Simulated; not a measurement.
Input

```yaml
crystal:
  lattice:
    - [2.8943239521, 0.0, 0.0]
    - [0.0, 2.8943239521, 0.0]
    - [0.0, 0.0, 2.8943239521]
  atoms:
    - { symbol: Hg, position: [0.0, 0.0, 0.0] }
hamiltonian:
  xc: lda
  pseudopotentials:
    kind: paw
    paw:
      Hg: "pseudopotentials/Hg.paw"
basis:
  ecutwfc: 420
  fft_grid_basis: typed
kpoints:
  mp_grid: { grid: [18, 18, 18], shift: [0, 0, 0] }
magnetization:
  spin_polarized: false
scf:
  occupations: { method: fermi_dirac, width: 0.1 }
```

Output

```
Warning: the record states the generating functional pbe (its physics header spells it `PBE`), which answers neither for hamiltonian.xc's functional nor for the lda family's — results may be inconsistent (PPs are generated against a specific XC)
Engine: dft, aarch64-unknown-linux-gnu
Pseudopotentials: kind: paw
Pseudopotential: Hg, paw, valence charge 20, recommended cutoff 420 eV (normal) 
Functional definition: SPW92
  exchange = slater_x
  correlation = pw_c
Crystal: 1 atoms, lattice volume = 24.246 Å³
Basis set: ecut = 420 eV, 461 PW (Γ)
Bands: 14, of which v1, the nominal top of the filled ones, is band 10 counted from 1 (9 counted from 0)
Symmetry: 48 space group operations
Space group: Pm-3m (ITA 221), of the structure as read, at distance tolerance 2.9e-5 Å
k-points: 220 of 5832
Non-local potential: Hg, projectors of the file, l = 0: 3, l = 1: 2, l = 2: 2, l = 3: 1
PAW form: soft (Blöchl's): semilocal exchange-correlation on the pseudo side does not see the compensation charge
PAW frozen core: Hg, regenerated for the run's functional, and the local potential with it (the file was generated under x = pbe(κ = 0.804, μ = 0.2195149727645171), c = pbe(β = 0.06672455060314922))
PAW one-centre angular grid: Hg, 590 points (default); XC on 64 Gauss nodes
Initial density: superposition of atomic densities (neutral atoms: chi_scale 0, normalization atom), corrected by the library's trained network
Initial wavefunctions: pseudopotential atomic-orbital guess
Functional: x = slater, c = lda
SCF iter   1: F=—  HF=-13522.434127 eV  |F-HF|=—  |Δ(HF+E_count)|=         —  Δρ=4.57e-3  dr2=3.56e-3  ethr=1.77e-3  ⟨swp⟩=5.1  Hψ=15724  notcnv=0
SCF iter   2: F=—  HF=-13522.433675 eV  |F-HF|=—  |Δ(HF+E_count)|=   4.52e-4  Δρ=2.22e-3  dr2=6.89e-4  ethr=1.78e-5  ⟨swp⟩=2.3  Hψ=5885  notcnv=0
SCF iter   3: F=—  HF=-13522.433441 eV  |F-HF|=—  |Δ(HF+E_count)|=   2.34e-4  Δρ=2.80e-4  dr2=8.42e-6  ethr=3.45e-6  ⟨swp⟩=2.2  Hψ=4087  notcnv=0
SCF iter   4: F=—  HF=-13522.433436 eV  |F-HF|=—  |Δ(HF+E_count)|=   4.90e-6  Δρ=5.09e-5  dr2=5.72e-7  ethr=4.21e-8  ⟨swp⟩=2.1  Hψ=4449  notcnv=0
iter 5 did not close the SCF: its close was put off for the readings that it lacked (scf_convergence_deferred on its scf_iter line)
SCF iter   5: F=-13522.433436 eV  HF=-13522.433436 eV  |F-HF|=4.33e-9  |Δ(HF+E_count)|=   3.48e-8  Δρ=5.85e-6  dr2=6.96e-9  ethr=2.86e-9  ⟨swp⟩=2.0  Hψ=4399  notcnv=0
SCF iter   6: F=-13522.433436 eV  HF=-13522.433436 eV  |F-HF|=3.82e-11  |Δ(HF+E_count)|=   1.92e-9  Δρ=5.23e-7  dr2=6.65e-11  ethr=3.48e-11  ⟨swp⟩=1.0  Hψ=8883  notcnv=0
SCF 1 converged in 6 iterations: F = -13522.433436 eV  dr2 = 6.65e-11
SCF converged after 6 iterations
Free energy (F): -13522.433436 eV
Harris-Foulkes:  -13522.433436 eV  (|F-HF|=3.82e-11)
Internal energy: -13522.424241 eV  (E = F + TS)
E sigma→0 (E₀):  -13522.428838 eV
Entropy (-TS):   -0.009195 eV (-9.195 meV/atom)
Fermi energy:    14.013928 eV
--- Per-component energies (eV) ---
  E_band       = -407.989824
  E_kinetic    = 605.166831
  E_local      = -2638.003868  (includes V_loc(G=0)·N_el)
  E_nonlocal   = 79.803338
  E_hartree    = 1127.943233
  E_xc         = -219.508849
  E_vxc        = -262.707780  (∫ρ·V_xc dr)
  E_paw        = -9655.215639  (= ΣΔE_a)
  E_vpaw       = -448.136213  (= ΣTr[D̂ρ^β])
  E_aug_tail   = 0.000864  (compensation charges beyond the density's cutoff)
  E_ewald      = -2823.186243
  E_core_change = 0.576093  (= ΣΔE_core)
  E_smearing   = -0.009195  (= −TS)
  E_closure    = -0.000000  (closes the sum)
  Σ components = -13522.433436   (vs F -13522.433436, Δ=0.00e0)
```

The run behind this needed 1.6 s on 2 threads (processor not recorded). The program was a development build.
